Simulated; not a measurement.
# NiTe: the cost of one run

Computed with an electronic-structure code (DFT PBE, scalar-relativistic, plane waves, PAW, unless a step's input says otherwise).

### Step 1. The starting structure

Symmetry: P6_3/mmc, No. 194, hexagonal system. Conventional cell: a = 3.990 Å, b = 3.990 Å, c = 5.294 Å, α = 90.00°, β = 90.00°, γ = 120.00°. Ni (site symmetry -3m) is surrounded by 2 Ni at 2.65 Å and 6 Te at 2.66 Å. Te (site symmetry -6m2) is surrounded by 6 Ni at 2.66 Å.

Coordinates:

```xyz
4
Lattice="3.9903 0.0000 0.0000 -1.9952 3.4557 0.0000 0.0000 0.0000 5.2936" Properties=species:S:1:pos:R:3 pbc="T T T"
Ni    0.0000    0.0000    0.0000
Ni    0.0000    0.0000    2.6468
Te    0.0000    2.3038    1.3234
Te    1.9952    1.1519    3.9702
```

This is candidate A: structure listed in a database for this formula (P6_3/mmc, No. 194).

(A quick probe on a coarse mesh, which set the mesh and smearing, is not shown.)

### Step 3. Relaxing cell and atoms (candidate A)

File input.yaml:

```yaml
crystal:
  lattice:
    - [3.9903399252, 0.0, 0.0]
    - [-1.9951699626, 3.455735745, 0.0]
    - [0.0, 0.0, 5.29355793]
  atoms:
    - { symbol: Ni, position: [0.0, 0.0, 0.0] }
    - { symbol: Ni, position: [0.0, 0.0, 0.5] }
    - { symbol: Te, position: [0.33333333, 0.66666667, 0.25] }
    - { symbol: Te, position: [0.66666667, 0.33333333, 0.75] }
basis:
  ecutwfc: 420
kpoints:
  mp_grid: { grid: [12, 12, 10] }
hamiltonian:
  xc: pbe
scf:
  occupations: { method: gaussian, width: 0.1 }
output:
  forces: true
  stress: true
  eigenvalues: true
relax:
  adjacent_minimum: "off"
  f_tol: 0.01
  max_steps: 80
  cell: { stress_tol: 0.05 }
```

Run with:

```sh
$ dft run input.yaml --threads 1 --pin off --max-ram 2560MiB --backend cpu --events-out ev --progress --plain --runs-dir out
```

Q: Estimate wall time and peak memory on 1 thread of Intel Xeon 6975P-C (Granite Rapids), shared host.

About 56 s, with a peak of 0.56 GiB.
